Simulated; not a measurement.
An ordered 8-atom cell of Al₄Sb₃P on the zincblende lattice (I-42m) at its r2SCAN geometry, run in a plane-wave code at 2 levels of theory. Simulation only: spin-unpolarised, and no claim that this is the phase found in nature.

The r2SCAN input:
```yaml
crystal:
  lattice:
    - [-2.9998791474, 2.9998791474, 5.983398092]
    - [2.9998791474, -2.9998791474, 5.983398092]
    - [2.9998791474, 2.9998791474, -5.983398092]
  atoms:
    - { symbol: P, position: [0.0, 0.0, 0.0] }
    - { symbol: Al, position: [0.6514942168, 0.6514942168, 0.5390320987] }
    - { symbol: Sb, position: [0.25, 0.75, 0.5] }
    - { symbol: Al, position: [0.8875378819, 0.3485057832, 0.0] }
    - { symbol: Sb, position: [0.5, 0.5, 0.0] }
    - { symbol: Al, position: [0.1124621181, 0.1124621181, 0.4609679013] }
    - { symbol: Sb, position: [0.75, 0.25, 0.5] }
    - { symbol: Al, position: [0.3485057832, 0.8875378819, 0.0] }
kpoints:
  mp_grid: { grid: [6, 6, 6] }
  band_path:
    path:
      - [0.0, 0.0, 0.0]
      - [0.0, 0.0, 0.5]
      - [0.25, 0.25, 0.25]
      - [0.0, 0.5, 0.0]
      - [0.5, 0.5, -0.5]
      - [0.3128422505, 0.6871577495, -0.3128422505]
      - [-0.3128422505, 0.3128422505, 0.3128422505]
      - [-0.1256845011, 0.1256845011, 0.5]
      - [0.5, 0.5, -0.1256845011]
    npoints: 1
hamiltonian:
  xc: r2scan
scf:
  occupations: { method: fixed }
  n_extra_bands: 6
output:
  forces: true
  stress: true
  eigenvalues: true
```

Main results, then, where recorded, the levels near the gap in eV from the Fermi energy (columns number the bands from 0), one row a point of the path (Γ, X, P, N, M, S, S₀, R, G):
```
Crystal: 8 atoms, lattice volume = 215.385 Å³
Symmetry: 8 space group operations
Space group: I-42m (ITA 121)
```
```
Basis set: ecut = 500 eV, 5469 PW (Γ)
k-points: 30 of 216 (time reversal used)
SCF converged after 7 iterations
Free energy (F): -22421.030976 eV
Fermi energy:    5.807147 eV
--- Forces (eV/Å), atoms counted from 1 ---
  atom   1  P       0.00000      0.00000      0.00000
  atom   2  Al    -0.00037    -0.00037      0.00300
  atom   3  Sb      0.00000      0.00000      0.00000
  atom   4  Al      0.00037    -0.00037    -0.00300
  atom   5  Sb      0.00000      0.00000      0.00000
  atom   6  Al      0.00037      0.00037      0.00300
  atom   7  Sb      0.00000      0.00000      0.00000
  atom   8  Al    -0.00037      0.00037    -0.00300
--- Stress (GPa, compression-positive) ---
       -0.004719       0.000000       0.000000
        0.000000      -0.004719       0.000000
        0.000000       0.000000      -0.004077
  P = ⅓ Tr σ = -0.0045 GPa (-0.045 kbar)
```
```tsv
band_27	band_28	band_29	band_30	band_31	band_32	band_33
-2.254	-0.004	0.000	0.000	1.400	1.864	2.476
-0.893	-0.656	-0.621	-0.511	1.731	2.221	2.828
-1.223	-1.223	-0.587	-0.548	2.420	2.593	3.095
-1.829	-1.739	-1.385	-0.681	3.139	3.254	3.332
-1.580	-1.580	-1.083	-1.083	1.387	1.640	1.947
-1.830	-1.692	-1.026	-0.637	1.909	2.841	3.319
-1.830	-1.692	-1.026	-0.637	1.909	2.841	3.319
-1.151	-1.077	-0.908	-0.612	2.062	2.543	3.484
-1.151	-1.077	-0.908	-0.612	2.062	2.543	3.484
```

The r2SCAN gap is indirect, 1.39 eV (Γ to M), below the direct gap of 1.40 eV at Γ. Least and direct gap differ so little that the kind isn't settled. The lowest empty level at Γ lies only 13 meV higher, so the place of the conduction bottom isn't settled.

Problem. In the first input these blocks are replaced (the band path and keys that only write files left aside):
```yaml
kpoints:
  mp_grid: { grid: [4, 4, 4] }
hamiltonian:
  xc: hse06
```
What comes out?

Solution.
```
Basis set: ecut = 420 eV, 4195 PW (Γ)
k-points: 13 of 64 (time reversal used)
Exchange kernel: α = 0.2500, screened, ω = 0.2079 Å⁻¹, Wigner–Seitz truncation, v(0) = 1046.8227 eV·Å³, q-mesh 4×4×4
hybrid outer 1: dexx = +1.739e-2 eV, tail = 7.11e-5 eV
hybrid outer 2: dexx = +1.269e-6 eV, tail = 1.54e-8 eV, Δε = 1.43e-3 eV, ΔF = 5.87e-4 eV/Å
hybrid SCF converged: 2 outer / 11 inner (+4 warm-up)
Free energy (F): -22376.650228 eV
Fermi energy:    5.579786 eV
--- Forces (eV/Å), atoms counted from 1 ---
  atom   1  P       0.00000      0.00000      0.00000
  atom   2  Al    -0.00793    -0.00793    -0.00425
  atom   3  Sb      0.00000      0.00000      0.00000
  atom   4  Al      0.00793    -0.00793      0.00425
  atom   5  Sb      0.00000      0.00000      0.00000
  atom   6  Al      0.00793      0.00793    -0.00425
  atom   7  Sb      0.00000      0.00000      0.00000
  atom   8  Al    -0.00793      0.00793      0.00425
--- Stress (GPa, compression-positive) ---
       -0.237997       0.000000       0.000000
        0.000000      -0.237997       0.000000
        0.000000       0.000000      -0.247207
  P = ⅓ Tr σ = -0.2411 GPa (-2.411 kbar)
```
```tsv
band_27	band_28	band_29	band_30	band_31	band_32	band_33
-2.353	-0.002	0.000	0.000	1.670	2.157	2.695
-0.935	-0.664	-0.641	-0.530	1.984	2.482	3.182
-1.263	-1.263	-0.608	-0.566	2.727	2.902	3.395
-1.902	-1.801	-1.445	-0.696	3.481	3.621	3.687
-1.633	-1.633	-1.124	-1.124	1.666	1.926	2.236
-1.913	-1.761	-1.057	-0.656	2.208	3.164	3.671
-1.913	-1.761	-1.057	-0.656	2.208	3.164	3.671
-1.190	-1.119	-0.933	-0.633	2.331	2.815	3.863
-1.190	-1.119	-0.933	-0.633	2.331	2.815	3.863
```
With HSE06 the valence top lies at Γ and the conduction bottom at M, 1.666 eV higher; the smallest vertical gap, at Γ, is 1.670 eV. Least and direct gap differ so little that the kind isn't settled. The lowest empty level at Γ lies only 4 meV higher, so the place of the conduction bottom isn't settled. The mean stress, -0.2 GPa, is small, and the program warns that its thresholds are loose for a hybrid's stress.

Small level splittings and stresses of the hybrids carry the error of their coarser meshes.

Totals of different functionals can't be compared.

No spin-orbit coupling is included; it can move band edges with weight on the heavy atoms by tenths of an eV.

Timing: 5 timed runs behind this (inputs of 8 atoms) took 19 to 75 s of wall time each (median 44 s), on 2 threads of AMD EPYC 7R13 (Zen 3), plus one NVIDIA H100 GPU for one of the runs. For example: r2SCAN single point, 19 s on 2 threads; r2SCAN relaxation, 71 s on 2 threads; HSE06 single point, 75 s on one NVIDIA H100 GPU, with 2 threads. Each time covers all that its run computed. The hosts were shared with other jobs. The program was a development build.
